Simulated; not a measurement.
# Ti, omega (AlB2-type): geometry optimisation

Method: DFT, revPBE, plane waves (420 eV) with PAW, scalar-relativistic. (PAW data from PBE, frozen cores regenerated.)

k-point mesh 8×8×11, Fermi-Dirac smearing 0.1 eV, no spin polarisation. Cell and atoms relax.

Starting structure:

```
CELL_PARAMETERS angstrom
4.63830 0.00000 0.00000
-2.31915 4.01689 0.00000
0.00000 0.00000 2.84328
ATOMIC_POSITIONS crystal
Ti 0.00000 0.00000 0.00000
Ti 0.33333 0.66667 0.50000
Ti 0.66667 0.33333 0.50000
```

Q: What cell does the relaxation end in?

A: P6/mmm with a = 4.616 Å, c = 2.850 Å (c/a = 0.617); 17.53 Å³ per atom against 17.66 at the start (-0.7 %).

Q: How much energy does the relaxation gain?

A: 0.6 meV per atom.

Timing: the revPBE relaxation behind this (3 atoms in its input) took 6.6 s of wall time on 2 threads (processor not recorded). The program was a development build.
